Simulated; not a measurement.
**Formation energy of CsCl-type LaAs**

The computed numbers are results of PBE, scalar-relativistic (no spin polarisation) in a plane-wave PAW code at 420 eV, Γ-centred 10×10×10 mesh, 0.05 eV Gaussian smearing. The datasets are the program's generated set soft_2.

This is a trial structure; measured cells of the compound in the Crystallography Open Database are in space group Fm-3m (rock salt).

The structure is cubic, space group Pm-3m (No. 221). Conventional cell: a = 3.745 Å, b = 3.745 Å, c = 3.745 Å, α = 90.00°, β = 90.00°, γ = 90.00°. La (site symmetry m-3m) has 8 As at 3.24 Å as nearest neighbours. As (site symmetry m-3m) is surrounded by 8 La at 3.24 Å. (Neighbours are counted to 15 % beyond the shortest distance.)

The elements were computed in their standard states with the same datasets, cutoff and functional. Absolute energies hang on the potentials; compare differences alone.

Energy of the relaxed cell (2 atoms, smearing extrapolated to zero): -11108.651 eV. Elements, in eV/atom: La -6250.096, As -4856.136.

What is the formation energy?

[-11108.651 − (1 × -6250.096 + 1 × -4856.136)] / 2 = -1.21 eV/atom, or -117 kJ per mole of atoms.

The value is for 0 K, without zero-point energy. A negative value shows stability against the elements alone, not against other compounds or structures.

Bader charges against formal ones: La +1.45 (+3), As −1.45 (−3). The cations give up 48 % of the formal charge; Bader charges stay under formal ones because the anions' density reaches into the cations' basins, the more so the higher the formal charge and the softer the anion.

Formal charges La³⁺, As³⁻ balance and leave closed shells on every ion, yet the run finds no gap: the anions' valence bands overlap the cations' empty bands by 0.4 eV on the mesh. A better functional would shrink the overlap, but with one this large it would likely leave a semimetal or metal.

No spin–orbit coupling, a notable omission for heavy elements. A displaced or strained copy of the relaxed cell lay 0.7 meV/atom lower, so on this mesh the structure isn't a minimum; in a metal a finer mesh can change so small a difference.

Of two timed runs behind this (PBE single point; inputs of 2 atoms), the shorter needed 4.2 s of wall time and the longer 8.8 s, on 2 threads of Arm Neoverse V2. Launch command: `dft run input.yaml --threads 2 --pin off --max-ram 2662MiB --backend cpu --events-out ev --progress --plain --runs-dir out`. The hosts were shared, so the times are rough. The program was a development build.
